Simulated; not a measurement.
Computed with DFT PBE, scalar-relativistic, plane waves, PAW. All cells share a 420 eV cutoff and Γ-centred k meshes spaced at most about 0.3 Å⁻¹ (about 0.25 or finer for metals, 2π included). No spin polarisation.

Each guess is relaxed in cell and atoms at zero pressure, on a coarse mesh first where it starts far from rest and then on a converged one. The steps can't lower the symmetry of the start, but it can rise. Energies are static (0 K, no zero-point motion).

Two unrelaxed guesses for AlInAsP3:

A.

```xyz
6
Lattice="4.1695 0.0000 0.0000 -2.0847 3.6109 0.0000 0.0000 0.0000 8.5906" Properties=species:S:1:pos:R:3 pbc="T T T"
Al    0.0000    0.0000    0.0000
In    0.0000    2.4073    0.0000
P     2.0848    1.2036    6.2400
P     2.0848    1.2036    2.3506
P     0.0000    2.4073    4.2953
As    2.0848    1.2036    0.0000
```

B.

```xyz
6
Lattice="6.1986 0.0000 0.0000 -3.0993 5.3681 0.0000 0.0000 0.0000 3.8659" Properties=species:S:1:pos:R:3 pbc="T T T"
Al    0.0000    0.0000    0.0000
In    0.0000    3.5788    0.0000
P    -1.4894    2.7189    1.9329
P     1.4894    2.7189    1.9329
P     0.0000    5.2986    1.9329
As    3.0993    1.7894    0.0000
```

Problem. Where do they end, and which end is lower?

Solution. B ends lower, by 212 meV/atom. A: P-6m2 at 21.6 Å³/atom → P-6m2 at 24.1 Å³/atom; B: P-6m2 at 21.4 Å³/atom → P-6m2 at 22.4 Å³/atom. The shortest distance is 2.14 Å (P–P) in the end of A and 2.57 Å (As–P) in the end of B. The end of A holds P–P pairs (shortest 2.14 Å); in the end of B the shortest P–P distance is 2.98 Å. End of A. Conventional cell: a = 4.908 Å, c = 6.931 Å. Around Al lie 3 As at 2.83 Å and 3 In at 2.83 Å; In has 3 As at 2.83 Å, 3 Al at 2.83 Å, 2 P at 3.47 Å and 6 P at 3.71 Å; P on a site of symmetry 3m has 1 P at 2.14 Å, 1 As at 2.39 Å, 3 P at 3.03 Å, 3 In at 3.71 Å and 3 Al at 3.71 Å; As has 2 P at 2.39 Å, 3 In at 2.83 Å and 3 Al at 2.83 Å; 1 more site not described. End of B. Conventional cell: a = 6.366 Å, c = 3.822 Å. Al is surrounded by 3 As at 3.68 Å, 3 In at 3.68 Å, 12 P at 3.71 Å and 2 Al at 3.82 Å; around In lie 6 P at 2.73 Å, 3 Al at 3.68 Å and 3 As at 3.68 Å; P is surrounded by 2 As at 2.57 Å, 2 In at 2.73 Å, 2 P at 2.98 Å, 2 P at 3.38 Å and 4 Al at 3.71 Å; As is surrounded by 6 P at 2.57 Å, 3 Al at 3.68 Å and 3 In at 3.68 Å.

Ends held by symmetry can be saddle points. Neither end is the lowest form computed: that has space group P4mm (No. 99) and lies 0.47 eV/atom below the better end. Even the lowest of the cells shown lies +0.66 eV/atom against the elements. Some types were kept out of the candidates beforehand, so the set may lack a known form.
